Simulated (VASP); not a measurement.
# C₃NH: training a force field on the fly

C₃NH, molecule in box, 5 atoms in the cell. PBE, machine-learned force field trained on the fly; PAW potentials C, N, H (PBE set).

## Input

INCAR.step1:
```
PREC     = Normal         # precision mode
ENCUT    = 400            # plane-wave cutoff, eV
EDIFF    = 1E-5           # SCF threshold, eV
LREAL    = F              # projectors in reciprocal space
ALGO     = Fast           # electronic algorithm
NELMIN   = 4            
NELM     = 100            # most SCF steps
ISYM     = 0            
ISMEAR   = 0              # smearing method
SIGMA    = 0.05           # smearing width, eV
LWAVE    = F              # write WAVECAR
LCHARG   = F              # write CHGCAR
IBRION   = 0              # ionic algorithm
ISIF     = 2              # what is computed and relaxed
TEBEG    = 300          
POTIM    = 0.7            # step
RANDOM_SEED= 615806 0 0   
MDALGO   = 1            
ANDERSEN_PROB= 0.1          
NSW      = 160            # ionic steps
ML_LMLFF = T            
ML_MODE  = train        
ML_CTIFOR= 1E-6         
ML_WTSIF = 1E-10        
ML_NMDINT= 1            
ML_ICRITERIA= 0             
```

INCAR.step2, as INCAR.step1 but for:
```
- TEBEG = 300
- RANDOM_SEED = 615806 0 0
- MDALGO = 1
- ANDERSEN_PROB = 0.1
- NSW = 160
- ML_CTIFOR = 1E-6
- ML_NMDINT = 1
- ML_ICRITERIA = 0
+ TEBEG = 180
+ RANDOM_SEED = 744389 0 0
+ MDALGO = 3
+ LANGEVIN_GAMMA = 10 10 10
+ NSW = 2000
+ TEEND = 375
+ ML_CTIFOR = 0.02
+ ML_NMDINT = 2
```

INCAR.step3:
```
PREC     = Normal         # precision mode
ENCUT    = 400            # plane-wave cutoff, eV
EDIFF    = 1E-5           # SCF threshold, eV
LREAL    = F              # projectors in reciprocal space
ALGO     = Fast           # electronic algorithm
NELMIN   = 4            
NELM     = 100            # most SCF steps
ISYM     = 0            
ISMEAR   = 0              # smearing method
SIGMA    = 0.05           # smearing width, eV
LWAVE    = F              # write WAVECAR
LCHARG   = F              # write CHGCAR
ML_LMLFF = T            
ML_MODE  = refit        
ML_WTSIF = 1E-10         
```

INCAR.step4:
```
PREC     = Normal         # precision mode
ENCUT    = 400            # plane-wave cutoff, eV
ISYM     = 0            
ISMEAR   = 0              # smearing method
SIGMA    = 0.05           # smearing width, eV
LWAVE    = F              # write WAVECAR
LCHARG   = F              # write CHGCAR
ML_LMLFF = T            
ML_MODE  = run          
NWRITE   = 2            
IBRION   = -1             # ionic algorithm
NSW      = 0              # ionic steps
```

INCAR.step5:
```
PREC     = Normal         # precision mode
ENCUT    = 400            # plane-wave cutoff, eV
EDIFF    = 1E-5           # SCF threshold, eV
LREAL    = F              # projectors in reciprocal space
ALGO     = Fast           # electronic algorithm
NELMIN   = 4            
NELM     = 100            # most SCF steps
ISYM     = 0            
ISMEAR   = 0              # smearing method
SIGMA    = 0.05           # smearing width, eV
LWAVE    = F              # write WAVECAR
LCHARG   = F              # write CHGCAR
```

INCAR.step6:
```
PREC     = Normal         # precision mode
ENCUT    = 400            # plane-wave cutoff, eV
ISYM     = 0            
ISMEAR   = 0              # smearing method
SIGMA    = 0.05           # smearing width, eV
LWAVE    = F              # write WAVECAR
LCHARG   = F              # write CHGCAR
ML_LMLFF = T            
ML_MODE  = run          
NWRITE   = 0            
IBRION   = 2              # ionic algorithm
NSW      = 300            # ionic steps
EDIFFG   = -2E-4          # ionic threshold
ISIF     = 2              # what is computed and relaxed
```

KPOINTS:
```
k-points
0
Gamma
  1 1 1
```

POSCAR.step1:
```
HC3N
1.0
    9.5000000000      0.0000000000      0.0000000000
    0.0000000000     11.0000000000      0.0000000000
    0.0000000000      0.0000000000      9.5000000000
C N H
3 1 1
Direct
    0.4838894700      0.6191318200      0.5171000000
    0.4983631600      0.5114863600      0.5016578900
    0.5149736800      0.3888045400      0.4840684200
    0.5290368400      0.2853681800      0.4692684200
    0.4709631600      0.7146318200      0.5307315800
```

Commands (each step's output is kept before the next begins):
```
cat potpaw_PBE.64/C/POTCAR potpaw_PBE.64/N/POTCAR potpaw_PBE.64/H/POTCAR > POTCAR
cp INCAR.step1 INCAR
cp POSCAR.step1 POSCAR
mpirun -np 4 vasp_gam > vasp.out
cp ML_ABN ../ML_AB
cp CONTCAR POSCAR
cp ../ML_AB ML_AB
cp INCAR.step2 INCAR
mpirun -np 4 vasp_gam > vasp.out
cp ML_ABN ../ML_AB
cp CONTCAR POSCAR
cp ../ML_AB ML_AB
cp INCAR.step3 INCAR
mpirun -np 4 vasp_gam > vasp.out
cp ML_FFN ../ML_FF
cp ../ML_FF ML_FF
rm ML_AB
cp INCAR.step4 INCAR
mpirun -np 4 vasp_gam > vasp.out
cp INCAR.step5 INCAR
mpirun -np 4 vasp_gam > vasp.out
cp INCAR.step6 INCAR
mpirun -np 4 vasp_gam > vasp.out
cp CONTCAR ../POSCAR.min
cp CONTCAR POSCAR
cp INCAR.step5 INCAR
mpirun -np 4 vasp_gam > vasp.out
cp INCAR.step4 INCAR
mpirun -np 4 vasp_gam > vasp.out
```

## Result

- Force error of the fit (eV/Å): 0.006
- Energy error of the fit (eV/atom): 0.0000
- DFT steps: 170

The training runs are MD at 180 to 375 K, 1.5 ps in all.

Between the last frame of the training run and the structure relaxed on the force field, the force field gives 0.143 eV and DFT 0.142 eV.

ML_LOGFILE.step1:
```
# STATUS This line describes the overall status of each step.
# STATUS
# STATUS nstep ..... MD time step or input structure counter
# STATUS state ..... One-word description of step action
# STATUS             - "accurate"  (1) : Errors are low, force field is used
# STATUS             - "threshold" (2) : Errors exceeded threshold, structure is sampled from ab initio
# STATUS             - "learning"  (3) : Stored configurations are used for training force field
# STATUS             - "critical"  (4) : Errors are high, ab initio sampling and learning is enforced
# STATUS             - "predict"   (5) : Force field is used in prediction mode only, no error checking
# STATUS             - "predfast"  (6) : Prediction mode only, no error checking, no error estimates
# STATUS             - "interval"  (7) : Errors exceeded threshold, but too close to last sampling (ML_NMDINT)
# STATUS is ........ Integer representation of above one-word description (integer in parenthesis)
# STATUS doabin .... Perform ab initio calculation (T/F)
# STATUS iff ....... Force field available (T/F, False after startup hints to possible convergence problems)
[... 34 lines left out ...]
BEEF                  157   9.16753804E-06   8.36695097E-03   3.90970487E-03   1.00000000E-06   3.24867023E-02   1.34962712E-02
BEEF                  158   9.37566086E-06   8.46338459E-03   3.95032354E-03   1.00000000E-06   3.46689083E-02   1.44134926E-02
BEEF                  159   8.64675144E-06   7.54109820E-03   3.62130091E-03   1.00000000E-06   3.34647020E-02   1.39227931E-02
BEEF                  160   7.71834653E-06   6.52482622E-03   3.26199972E-03   1.00000000E-06   3.13110922E-02   1.30380458E-02
ERR                   157   1.81318713E-04   2.47334312E-02   1.07429395E+00
ERR                   158   1.85210804E-04   2.45902955E-02   1.07538128E+00
ERR                   159   1.87027923E-04   2.50004320E-02   1.07350426E+00
ERR                   160   1.87879427E-04   2.50110893E-02   1.07661376E+00
```

ML_LOGFILE.step2:
```
# STATUS This line describes the overall status of each step.
# STATUS
# STATUS nstep ..... MD time step or input structure counter
# STATUS state ..... One-word description of step action
# STATUS             - "accurate"  (1) : Errors are low, force field is used
# STATUS             - "threshold" (2) : Errors exceeded threshold, structure is sampled from ab initio
# STATUS             - "learning"  (3) : Stored configurations are used for training force field
# STATUS             - "critical"  (4) : Errors are high, ab initio sampling and learning is enforced
# STATUS             - "predict"   (5) : Force field is used in prediction mode only, no error checking
# STATUS             - "predfast"  (6) : Prediction mode only, no error checking, no error estimates
# STATUS             - "interval"  (7) : Errors exceeded threshold, but too close to last sampling (ML_NMDINT)
# STATUS is ........ Integer representation of above one-word description (integer in parenthesis)
# STATUS doabin .... Perform ab initio calculation (T/F)
# STATUS iff ....... Force field available (T/F, False after startup hints to possible convergence problems)
[... 32 lines left out ...]
SPRSC                1646       170       170 C        119       111 N         32        29 H         36        34
BEEF                 1997   1.30520351E-05   8.33462268E-03   4.42174391E-03   2.00000000E-02   3.93617814E-02   1.62393481E-02
BEEF                 1998   1.24653974E-05   8.03503552E-03   4.20597094E-03   2.00000000E-02   3.82176717E-02   1.57600561E-02
BEEF                 1999   1.20346981E-05   7.76622970E-03   4.05171271E-03   2.00000000E-02   3.74517691E-02   1.54343090E-02
BEEF                 2000   1.17784472E-05   7.55051063E-03   3.96008709E-03   2.00000000E-02   3.72679305E-02   1.53456270E-02
ERR                     0   1.87655682E-04   2.49768843E-02   1.07661058E+00
ERR                   143   1.86167244E-04   2.61113917E-02   1.07231785E+00
ERR                  1646   1.54004577E-04   2.52395257E-02   1.08833044E+00
```

ML_LOGFILE.step3:
```
# STATUS This line describes the overall status of each step.
# STATUS
# STATUS nstep ..... MD time step or input structure counter
# STATUS state ..... One-word description of step action
# STATUS             - "accurate"  (1) : Errors are low, force field is used
# STATUS             - "threshold" (2) : Errors exceeded threshold, structure is sampled from ab initio
# STATUS             - "learning"  (3) : Stored configurations are used for training force field
# STATUS             - "critical"  (4) : Errors are high, ab initio sampling and learning is enforced
# STATUS             - "predict"   (5) : Force field is used in prediction mode only, no error checking
# STATUS             - "predfast"  (6) : Prediction mode only, no error checking, no error estimates
# STATUS             - "interval"  (7) : Errors exceeded threshold, but too close to last sampling (ML_NMDINT)
# STATUS is ........ Integer representation of above one-word description (integer in parenthesis)
# STATUS doabin .... Perform ab initio calculation (T/F)
# STATUS iff ....... Force field available (T/F, False after startup hints to possible convergence problems)
[... 20 lines left out ...]
# BEEF bee_ave_stress ... Bayesian error estimate of stresses (average) (kB)
# BEEF              nstep       bee_energy    bee_max_force    bee_ave_force        threshold   bee_max_stress   bee_ave_stress
# BEEF                  2                3                4                5                6                7                8
# SPRSC This line shows the results of sparsification regarding the number
# SPRSC of reference structures and local reference configurations.
# SPRSC
STATUS                  0  learning  3      T      F         0         0
STATUS                  1  accurate  1      F      T         1         1
SPRSC                   0       170       170 C        111       111 N         29        29 H         34        34
ERR                     0   4.58175413E-05   6.39107100E-03   1.08190926E+00
```

Limits: the nuclei move classically.

VASP 6.6.1 took 262 s on 4 cores (Intel Xeon 6975P-C (Granite Rapids)), a shared host.
